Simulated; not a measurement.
Computed with DFT PBE, scalar-relativistic, plane waves, PAW. All cells share a 420 eV cutoff and Γ-centred k meshes spaced about 0.3 Å⁻¹ or finer (0.25 for metals, 2π included). No spin polarisation.

Temperature and zero-point effects are left out.

Two relaxed structures of Zn2SbO4:

A. Space group I4/mmm (No. 139), tetragonal, a = 3.860 Å, c = 12.000 Å. Zn has 4 O at 2.01 Å; Sb is surrounded by 8 O at 2.33 Å; O is surrounded by 2 Zn at 2.01 Å and 2 Sb at 2.33 Å.

B. Space group P-4m2 (No. 115), tetragonal, a = 3.876 Å, c = 7.013 Å. Around Zn lie 5 O at 2.02–2.12 Å; around Sb lie 4 O at 2.10 Å; O on a site of symmetry 2mm is surrounded by 2 Sb at 2.10 Å and 1 Zn at 2.12 Å; around O on a site of symmetry -4m2 lie 4 Zn at 2.02 Å; O on a second site of symmetry -4m2 has 4 Zn at 2.02 Å.

**Question.** Which would you expect to be lower, and how large is the difference?

**Answer.** B is lower, by 107 meV/atom. A has space group I4/mmm (No. 139), 12.8 Å³/atom and no gap on its mesh; B has space group P-4m2 (No. 115), 15.0 Å³/atom and no gap. Counting O atoms around Sb and Zn (those within 1.25 times the shortest such distance or 1.15 times the sum of covalent radii, 1.27 where that leaves under three), A has Zn 4, Sb 8 and B has Zn 5, Sb 4. Both come from trial cells of a structure search, whose lowest cell (R-3m, 16.8 Å³/atom) lies 51 meV/atom below the lower of the two.

No dispersion correction is applied, so the spacing and binding between layers, chains or molecules are poorly described (I4/mmm), and this can change margins and order among such cells. These runs have no spin–orbit coupling, which can matter for Sb. In I4/mmm, P-4m2 an odd number of electrons in the primitive cell allows no gap without spin; a larger cell or a magnetic state could open one. Cells relaxed within their symmetry can be saddle points. Some structure types and database cells were kept out of the candidates from the start, so a known form may be missing.

Run times: 3 of the runs behind this (PBE cell relaxation; inputs of 7 atoms) took 4.6 to 13 min of wall time each, on one thread of Arm Neoverse N1. Launch command: `dft run input.yaml --threads 1 --pin off --max-ram 2560MiB --backend cpu --events-out ev --progress --plain --runs-dir out`. The hosts were shared, and the program was a development build.
